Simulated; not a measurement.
Relaxing TaTiAlC

The calculation used DFT PBE, scalar-relativistic, plane waves, PAW.

TaTiAlC was placed on the sites of a reported CaGaSiH cell (P3m1, No. 156), with Ta in place of Ca, Ti in place of Ga, Al in place of Si, C in place of H, at a guessed volume.

Input of the last, converged step (default PAW datasets):

```yaml
crystal:
  lattice:
    - [4.0205851434, 0.0, 0.0]
    - [-2.0102925717, 3.4819288723, 0.0]
    - [0.0, 0.0, 4.153076181]
  atoms:
    - { symbol: Ti, position: [0.0, 0.0, 0.5641213617] }
    - { symbol: Ta, position: [0.3333333333, 0.6666666667, 0.9723806391] }
    - { symbol: Al, position: [0.6666666667, 0.3333333333, 0.3277722301] }
    - { symbol: C, position: [0.0, 0.0, 0.0512257692] }
basis:
  ecutwfc: 420
kpoints:
  mp_grid: { grid: [12, 12, 12] }
hamiltonian:
  xc: pbe
scf:
  occupations: { method: gaussian, width: 0.1 }
output:
  forces: true
  stress: true
  eigenvalues: true
  write_density: true
  write_potential: true
  elf: true
  volumetric_format: npy
relax:
  adjacent_minimum: "off"
  f_tol: 0.01
  max_steps: 80
  cell: { stress_tol: 0.05 }
```

Launched as:

```bash
dft run input.yaml --threads 1 --pin off --max-ram 2560MiB --backend cpu --events-out ev --progress --plain --runs-dir out
```

It took 110 s on 1 thread of Arm Neoverse V2, with other jobs on the host, peak memory 0.55 GiB.

The program printed at the end:

```
SCF converged after 8 iterations
Free energy (F): -13219.096213 eV
Harris-Foulkes:  -13219.096213 eV  (|F-HF|=3.64e-12)
Internal energy: -13219.089370 eV  (E = F + TS)
E sigma→0 (E₀):  -13219.092791 eV
Entropy (-TS):   -0.006843 eV (-1.711 meV/atom)
Fermi energy:    13.446699 eV
--- Per-component energies (eV) ---
  E_band       = -290.723707
  E_kinetic    = 750.252192
  E_local      = -1847.208771  (includes V_loc(G=0)·N_el)
  E_nonlocal   = 60.376021
  E_hartree    = 727.596636
  E_xc         = -403.804798
  E_vxc        = -414.672641  (∫ρ·V_xc dr)
  E_paw        = -10011.087950  (= ΣΔE_a)
  E_vpaw       = -294.664079  (= ΣTr[D̂ρ^β])
  E_aug_tail   = 0.000304  (compensation charges beyond the density's cutoff)
  E_ewald      = -2495.213003
  E_smearing   = -0.006843  (= −TS)
  E_closure    = 0.000000  (closes the sum)
  Σ components = -13219.096213   (vs F -13219.096213, Δ=0.00e0)
--- Forces (eV/Å), atoms counted from 1 ---
  atom   1  Ti     0.00000000     0.00000000     0.00874342
  atom   2  Ta     0.00000000     0.00000000    -0.00077288
  atom   3  Al     0.00000000     0.00000000     0.00183628
  atom   4  C      0.00000000     0.00000000    -0.00980717
  max |Σ_I F_I| component: 3.44e-7 eV/Å
--- Stress (GPa, compression-positive) ---
       -0.000887       0.000000       0.000000
        0.000000      -0.000887       0.000000
        0.000000       0.000000       0.000207
  P = ⅓ Tr σ = -0.0005 GPa (-0.005 kbar)
--- Relaxed structure (3 steps of the walk, 3 accepted, 1 SCFs on fresh bases) ---
  F+E_penalty+E_count = -13219.09621273 eV   max|allowed force component| = 9.807e-3 eV/Å   (the final SCF, on the basis selected at the relaxed cell)
  cell:  # Å, volume = 58.2164 Å³
    - [4.022947, 0.000000, 0.000000]
    - [-2.011474, 3.483974, 0.000000]
    - [0.000000, 0.000000, 4.153615]
  atoms:
    - { symbol: Ti, position: [0.000000, 0.000000, 0.563713] }
    - { symbol: Ta, position: [0.333333, 0.666667, 0.973713] }
    - { symbol: Al, position: [0.666667, 0.333333, 0.327476] }
    - { symbol: C, position: [0.000000, 0.000000, 0.050598] }
```

Total energies depend on the potentials used, so only differences within one code and one set of settings carry meaning.

The result has space group P3m1 (No. 156). Ti has 2 C at 2.02–2.13 Å (next Al at 2.52 Å); Ta is coordinated by 3 C at 2.34 Å, 3 Al at 2.75 Å and 3 Ti at 2.88 Å (next Ti at 3.38 Å); Al is coordinated by 3 Ti at 2.52 Å, 3 C at 2.59 Å and 3 Ta at 2.75 Å; C is coordinated by 2 Ti at 2.02–2.13 Å, 3 Ta at 2.34 Å and 3 Al at 2.59 Å.

Against the elements it lies at 0.32 eV/atom. Formation energies are uncorrected and refer to the elements' standard structures at the same level.

For metals, differences of a few meV/atom aren't resolved. Spin–orbit coupling is left out.

A structure relaxed within its symmetry needn't be a true minimum.